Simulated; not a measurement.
Computed with DFT PBE, scalar-relativistic, plane waves, PAW. All cells share a 420 eV cutoff and Γ-centred k meshes spaced at most about 0.3 Å⁻¹ (about 0.25 or finer for metals, 2π included). No spin polarisation.

Each guess is relaxed in cell and atoms at zero pressure, on a coarse mesh first where it starts far from rest and then on a converged one. The steps can't lower the symmetry of the start, but it can rise. Energies are static (0 K, no zero-point motion).

Two unrelaxed guesses for HfNb3F:

Guess 1.

```xyz
5
Lattice="4.2632 0.0000 0.0000 0.0000 4.2632 0.0000 0.0000 0.0000 4.2632" Properties=species:S:1:pos:R:3 pbc="T T T"
Hf    0.0000    0.0000    0.0000
Nb    0.0000    2.1316    2.1316
Nb    2.1316    0.0000    2.1316
Nb    2.1316    2.1316    0.0000
F     2.1316    2.1316    2.1316
```

Guess 2.

```xyz
5
Lattice="2.9876 -3.5267 0.0000 2.9876 3.5267 0.0000 0.0000 0.0000 7.7740" Properties=species:S:1:pos:R:3 pbc="T T T"
Hf    0.0000    0.0000    3.8870
Nb    4.7326    0.0000    3.8870
Nb    1.2427    0.0000    3.8870
Nb    2.9876    0.0000    3.8870
F     2.9876    0.0000    0.0000
```

Question: Where do they end, and which end is lower?

Answer: Guess 1 ends lower, by 0.87 eV/atom. Guess 1: Pm-3m at 15.5 Å³/atom → Pm-3m (antiperovskite type) at 17.2 Å³/atom; Guess 2: Cmmm at 32.8 Å³/atom → Cmmm at 22.9 Å³/atom. Counting Hf or Nb atoms around F (for each partner element, those within 1.25 times its shortest distance or 1.15 times the sum of covalent radii, where it is the nearest in units of that sum or under 1.3), the end of guess 1 has F 6 and the end of guess 2 has F 2. End of guess 1. Conventional cell: a = 4.412 Å. Hf has 12 Nb at 3.12 Å; Nb is surrounded by 2 F at 2.21 Å, 4 Hf at 3.12 Å and 8 Nb at 3.12 Å; around F lie 6 Nb at 2.21 Å. End of guess 2. Conventional cell: a = 5.392 Å, b = 10.704 Å, c = 3.974 Å. Around Hf lie 4 Nb at 2.70 Å; Nb on a site of symmetry m2m is surrounded by 3 Nb at 2.66–2.70 Å and 1 Hf at 2.70 Å; F is surrounded by 2 Nb at 1.99 Å; 1 more site not described.

Ends held by symmetry can be saddle points. Spin–orbit coupling, which can matter for Hf, is left out. A magnetic state wasn't ruled out in cells without spin, among them Pm-3m, Cmmm.
